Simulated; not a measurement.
NaAu, a known structure type with other elements, at an estimated volume

```
CELL_PARAMETERS angstrom
6.05634 0.00000 0.00000
0.00000 5.95864 0.00000
0.00000 0.00000 10.60997
ATOMIC_POSITIONS crystal
Na 0.14720 0.65740 0.33310
Na 0.35280 0.34260 0.83310
Na 0.64720 0.84260 0.66690
Na 0.85280 0.15740 0.16690
Au 0.30510 0.16030 0.28410
Au 0.19490 0.83970 0.78410
Au 0.80510 0.33970 0.71590
Au 0.69490 0.66030 0.21590
Na 0.40570 0.92440 0.03660
Na 0.09430 0.07560 0.53660
Na 0.90570 0.57560 0.96340
Na 0.59430 0.42440 0.46340
Au 0.42010 0.42400 0.13060
Au 0.07990 0.57600 0.63060
Au 0.92010 0.07600 0.86940
Au 0.57990 0.92400 0.36940
```

The numbers come from plane-wave PAW DFT: r2SCAN, no spin polarisation, 500 eV, 4×5×3 Γ-centred k points, fermi-dirac occupations (width 0.0119 eV). Nothing was relaxed.

**Question.** Is it stable against the elements?

**Answer.** 0.05 eV an atom against the elements' usual phases (free molecules for gases, crystals otherwise, with no correction for O₂ or N₂), too near zero to call. Relaxing would lower it.

**Question.** What do density and ELF say about some of the short contacts?

**Answer.** Au–Au at 2.36 Å: least valence density 0.78 e/Å³ and ELF 0.26 there. Na–Au at 3.01 Å: least valence density 0.08 e/Å³ and ELF 0.04 there. Na–Na at 3.31 Å: least valence density 0.03 e/Å³ and ELF 0.05 there, so no covalent bond. Both are smooth PAW fields, read partly inside the augmentation spheres.

**Question.** Where is the largest force?

**Answer.** The largest is on Au14 (and as large on other atoms): 4.80 eV/Å, components (1.80, -0.11, -4.45). It makes 127° with the line to a nearest neighbour, Au7 at 2.36 Å.

**Question.** What happens at the Fermi level?

**Answer.** It is a metal, with about 5.7 states/eV a cell as the mean within 0.25 eV of the Fermi level, mostly Na s (44 %) and Au s (26 %).

**Question.** How is the charge shared?

**Answer.** Bader charges in e: Na +0.80, Au -0.80. In the mean Na gives up most and Au takes most.

**Question.** What does the stress say?

**Answer.** The pressure is 10.1 GPa (compression positive), so with the atoms held at these fractions the cell would first expand; the forces are large, so a full relaxation may end otherwise. The principal stresses 8.2, 9.2, 12.7 GPa differ, so its shape would change too.

Origin: a known structure type with other elements, at an estimated volume, so it need not be a known compound. Caveats: atoms or cell far from equilibrium.

The run behind this (16 atoms in its input) needed 5.7 min on one thread (processor not recorded). The command was `dft run input.yaml --threads 1 --pin off --max-ram 2560MiB --backend cpu --events-out ev --progress --plain --runs-dir out`. The program was a development build.
